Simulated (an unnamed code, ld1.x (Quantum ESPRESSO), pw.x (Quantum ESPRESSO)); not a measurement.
Equation-of-state test of one PAW potential (promethium)

promethium, PAW, made with ld1.x (Quantum ESPRESSO) 7.5 (PBE, scalar-relativistic). Core [Kr] 4d10, reference 4f5 5s2 5p6 5d0 6s2 6p0. Waves: 5s (bound): rcut 1.85, rcutus 2.25 bohr; 6s (bound): rcut 1.85, rcutus 2.25 bohr; 5p (bound): rcut 2.25, rcutus 2.35 bohr; 6p (bound, empty): rcut 2.25, rcutus 2.35 bohr; 5d (bound, empty): rcut 2.80, rcutus 3.90 bohr; 5d channel at 0.2 Ry: rcut 2.80, rcutus 3.90 bohr; 4f (bound): rcut 1.20, rcutus 1.50 bohr; 4f channel at 0.2 Ry: rcut 1.20, rcutus 1.50 bohr. Local part: all-electron potential smoothed inside 2.50 bohr (lloc = -2). Core correction: a·sin(br)/r model core inside 1.45 bohr. Augmentation charge: GAUSS, radius 1.10 bohr.

Crystal test: fcc Pm in pw.x 7.5, no spin, 12³ k-points, Fermi–Dirac smearing 0.01 Ry, cutoffs 120/900 Ry. The reference is all-electron LAPW (unnamed code) with the same functional, mesh and smearing; V0 and B0 come from Birch–Murnaghan fits to the pressures at five volumes. Errors are pseudo minus all-electron; Δ is the rms difference of the E(V) curves that follow from these fits, minima aligned, over ±6 % about the mean V0. Mesh and smearing are coarse, so the numbers serve the comparison and aren't converged zero-temperature values; the lattice is a test structure that the element need not adopt. Spin polarisation and strong correlation are left out, which matters for this element.

```tsv
V (Å³/atom)	P all-electron (GPa)	P pseudo (GPa)
23.834	1.04	-8811.23
24.461	0.47	-8806.60
25.088	-0.02	-8542.13
25.715	-0.46	-7912.09
26.342	-0.84	-8108.92
```

All-electron: a0 = 4.645 Å (V0 = 25.06 Å³/atom), B0 = 18.7 GPa.

Pseudopotential: converged, but broken (pressure over 100 GPa off). The pressure does not cross zero within the volumes sampled, so no fit is given. The largest radius (3.90 bohr) exceeds half the bond length (3.10 bohr), so the spheres overlap, which is one possible source of error among others. The pseudo pressure rises with volume over part of the range, a mechanical instability. Atomic configuration tests: test run stopped at test 3 of 7 (negative rho). A pressure error of this size marks a broken potential; the numbers have no physical meaning.

Q: At the middle volume, how do free energy and pressure move when the wave cutoff is lowered (ecutrho held at 900 Ry)?

A:

```json
{"cutoff (Ry)": "72", "shift of F (meV/atom)": "+571321.7", "shift of P (GPa)": "-30.02"}
{"cutoff (Ry)": "96", "shift of F (meV/atom)": "+247132.0", "shift of P (GPa)": "-749.67"}
```

Input at the middle volume:

```
&control
  calculation='scf', prefix='x', pseudo_dir='./', outdir='./tmp', tstress=.true., disk_io='none'
/
&system
  ibrav=0, nat=1, ntyp=1, ecutwfc=120, ecutrho=900, nbnd=15,
  occupations='smearing', smearing='fd', degauss=0.01
/
&electrons
  conv_thr=1e-09, mixing_beta=0.4, electron_maxstep=70
/
ATOMIC_SPECIES
Pm 1.0 Pm.UPF
CELL_PARAMETERS angstrom
  0.00000000 2.32351429 2.32351429
  2.32351429 0.00000000 2.32351429
  2.32351429 2.32351429 0.00000000
ATOMIC_POSITIONS crystal
Pm 0.0000 0.0000 0.0000
K_POINTS automatic
12 12 12 0 0 0
```

```bash
pw.x < Pm.scf.in > Pm.scf.out
```

Lines of the output:

```
Message from routine setup:
     using ibrav=0 with symmetry is DISCOURAGED, use correct ibrav instead
     lattice parameter (alat)  =       6.2095  a.u.
     unit-cell volume          =     169.3022 (a.u.)^3
     number of electrons       =        15.00
     number of Kohn-Sham states=           15
     kinetic-energy cutoff     =     120.0000  Ry
     charge density cutoff     =     900.0000  Ry
     scf convergence threshold =      1.0E-09
     Exchange-correlation= SLA  PW   PBX  PBC
     number of k points=    72  Fermi-Dirac smearing, width (Ry)=  0.0100
     iteration #  1     ecut=   120.00 Ry     beta= 0.40
     negative rho (up, down):  3.683E+01 0.000E+00
     total energy              =    -565.38164240 Ry
     estimated scf accuracy    <    2182.13089916 Ry
     iteration #  2     ecut=   120.00 Ry     beta= 0.40
     negative rho (up, down):  8.700E+01 0.000E+00
     total energy              =    -759.76509081 Ry
     estimated scf accuracy    <     963.06927130 Ry
     iteration #  3     ecut=   120.00 Ry     beta= 0.40
     negative rho (up, down):  1.059E+02 0.000E+00
     total energy              =    -908.94634393 Ry
     estimated scf accuracy    <      64.65874132 Ry
     iteration #  4     ecut=   120.00 Ry     beta= 0.40
     negative rho (up, down):  1.049E+02 0.000E+00
     total energy              =    -911.70810827 Ry
     estimated scf accuracy    <       0.75001852 Ry
     iteration #  5     ecut=   120.00 Ry     beta= 0.40
     negative rho (up, down):  1.091E+02 0.000E+00
     total energy              =    -910.05049963 Ry
     estimated scf accuracy    <       0.72515823 Ry
     iteration #  6     ecut=   120.00 Ry     beta= 0.40
     negative rho (up, down):  1.072E+02 0.000E+00
     total energy              =    -912.59511620 Ry
     estimated scf accuracy    <       2.63356264 Ry
     iteration #  7     ecut=   120.00 Ry     beta= 0.40
     negative rho (up, down):  1.074E+02 0.000E+00
     total energy              =    -912.43144013 Ry
     estimated scf accuracy    <       0.02897109 Ry
     iteration #  8     ecut=   120.00 Ry     beta= 0.40
     c_bands:  1 eigenvalues not converged
     c_bands:  1 eigenvalues not converged
     c_bands:  1 eigenvalues not converged
     c_bands:  2 eigenvalues not converged
     c_bands:  1 eigenvalues not converged
     negative rho (up, down):  1.073E+02 0.000E+00
     total energy              =    -912.51057357 Ry
     estimated scf accuracy    <       0.04895163 Ry
     [... 9 iterations left out ...]
     iteration # 18     ecut=   120.00 Ry     beta= 0.40
     negative rho (up, down):  1.076E+02 0.000E+00
     total energy              =    -912.35035798 Ry
     estimated scf accuracy    <       0.00000331 Ry
     iteration # 19     ecut=   120.00 Ry     beta= 0.40
     negative rho (up, down):  1.076E+02 0.000E+00
     total energy              =    -912.34878982 Ry
     estimated scf accuracy    <       0.00000425 Ry
     iteration # 20     ecut=   120.00 Ry     beta= 0.40
     negative rho (up, down):  1.076E+02 0.000E+00
     total energy              =    -912.34903420 Ry
     estimated scf accuracy    <       0.00000005 Ry
     iteration # 21     ecut=   120.00 Ry     beta= 0.40
     negative rho (up, down):  1.076E+02 0.000E+00
     total energy              =    -912.34889974 Ry
     estimated scf accuracy    <       0.00000002 Ry
     iteration # 22     ecut=   120.00 Ry     beta= 0.40
     negative rho (up, down):  1.076E+02 0.000E+00
     total energy              =    -912.34888895 Ry
     estimated scf accuracy    <          4.8E-09 Ry
     iteration # 23     ecut=   120.00 Ry     beta= 0.40
     negative rho (up, down):  1.076E+02 0.000E+00
     total energy              =    -912.34890038 Ry
     estimated scf accuracy    <          6.1E-09 Ry
     iteration # 24     ecut=   120.00 Ry     beta= 0.40
     negative rho (up, down):  1.076E+02 0.000E+00
     total energy              =    -912.34893619 Ry
     estimated scf accuracy    <          3.9E-09 Ry
     iteration # 25     ecut=   120.00 Ry     beta= 0.40
     negative rho (up, down):  1.076E+02 0.000E+00
     the Fermi energy is  -146.6747 ev
!    total energy              =    -912.34894784 Ry
     estimated scf accuracy    <          2.6E-10 Ry
     smearing contrib. (-TS)   =      -0.01077079 Ry
     The total energy is F=E-TS. E is the sum of the following terms:
     one-electron contribution =      85.00204006 Ry
     hartree contribution      =    2590.05753652 Ry
     xc contribution           =      92.73804761 Ry
     ewald contribution        =    -117.47205955 Ry
     one-center paw contrib.   =   -3562.66374170 Ry
     convergence has been achieved in  25 iterations
     negative rho (up, down):  1.076E+02 0.000E+00
          total   stress  (Ry/bohr**3)                   (kbar)     P=   -85421.34
     Message from routine punch:
     Nothing written, as per user request (disk_io='none')
```

The run at the middle volume (72 k-points, 25 iterations) took about 4.9 min on one core of a shared host (Neoverse-V1, 32 threads, 247 GiB, load 20).
